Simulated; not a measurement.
# Polymorphs of HfB2W3

Method: DFT PBE, scalar-relativistic, plane waves, PAW. All cells share a 420 eV cutoff and Γ-centred k meshes spaced at most about 0.3 Å⁻¹ (about 0.25 or finer for metals, 2π included). No spin polarisation.

Formation energies are uncorrected and refer to the elements' standard structures at the same level.

These are static total energies at zero pressure. The comparison covers the computed candidates alone. Spin–orbit coupling, which can matter for Hf and W, is left out.

Invented guesses were relaxed alike, and ends that match in structure were merged. ΔE counts from the first row. Coordination counts B atoms around Hf and W (those within 1.25 times the shortest such distance or 1.15 times the sum of covalent radii; the shortest distance is added where it is long for a bond; a slash parts the counts of unlike sites). The ends were matched against large subsets of the Crystallography Open Database and the Materials Project, so a missing match doesn't prove that a structure is unreported.

```json
{"#": "1", "reached from": "NdB2Rh3 type (P6/mmm)", "type and space group": "P6/mmm (No. 191)", "atoms": "6", "Å³/atom": "14.2", "coordination": "Hf 6 from 3.1 Å, W 4", "ΔE (meV/atom)": "0", "gap on mesh (eV)": "0.00", "in databases": "no match"}
{"#": "2", "reached from": "Li3MnAs2 type (P-4m2)", "type and space group": "P-4m2 (No. 115)", "atoms": "6", "Å³/atom": "14.3", "coordination": "Hf 4, W 4", "ΔE (meV/atom)": "313", "gap on mesh (eV)": "0.00", "in databases": "no match"}
{"#": "3", "reached from": "Li3GdBi2 type (P-3m1)", "type and space group": "P-3m1 (No. 164)", "atoms": "6", "Å³/atom": "14.3", "coordination": "Hf 6, W 4/6", "ΔE (meV/atom)": "412", "gap on mesh (eV)": "0.00", "in databases": "no match"}
{"#": "4", "reached from": "random cell", "type and space group": "P6/mmm (No. 191)", "atoms": "6", "Å³/atom": "26.8", "coordination": "Hf 2, W 2/6 from 3.4 Å", "ΔE (meV/atom)": "2432", "gap on mesh (eV)": "0.00", "in databases": "no match"}
```

The lowest: Space group P6/mmm (No. 191), hexagonal, a = 5.402 Å, c = 3.367 Å. Hf is surrounded by 6 B at 3.12 Å, 12 W at 3.18 Å and 2 Hf at 3.37 Å; B has 6 W at 2.29 Å, 3 Hf at 3.12 Å and 3 B at 3.12 Å; W is surrounded by 4 B at 2.29 Å, 4 W at 2.70 Å, 4 Hf at 3.18 Å and 2 W at 3.37 Å. Its energy over the elements is −0.06 eV/atom. Whether it is stable depends on the other phases of the system, which aren't compared here. An observed structure of this formula, if there is one, may be missing.

```
CELL_PARAMETERS angstrom
5.40164 0.00000 0.00000
-2.70082 4.67796 0.00000
0.00000 0.00000 3.36663
ATOMIC_POSITIONS crystal
Hf 0.00000 0.00000 0.00000
B 0.33333 0.66667 0.00000
B 0.66667 0.33333 0.00000
W 0.50000 0.00000 0.50000
W 0.50000 0.50000 0.50000
W 0.00000 0.50000 0.50000
```

The second: Space group P-4m2 (No. 115), tetragonal, a = 3.937 Å, c = 5.554 Å. Hf has 4 B at 2.48 Å and 6 W at 2.78 Å; around B lie 6 W at 2.34–2.48 Å and 2 Hf at 2.48 Å; around W on its first site lie 4 B at 2.34 Å and 6 W at 2.78 Å; W on its second site is surrounded by 4 B at 2.34 Å, 2 Hf at 2.78 Å and 4 W at 2.78 Å; 1 more site not described. Counting B atoms around Hf and W, the first has Hf 6 from 3.1 Å, W 4 and the second has Hf 4, W 4. Cells relaxed within their symmetry can be saddle points. Some candidate types were left out of the draw beforehand, so a known form may be missing.
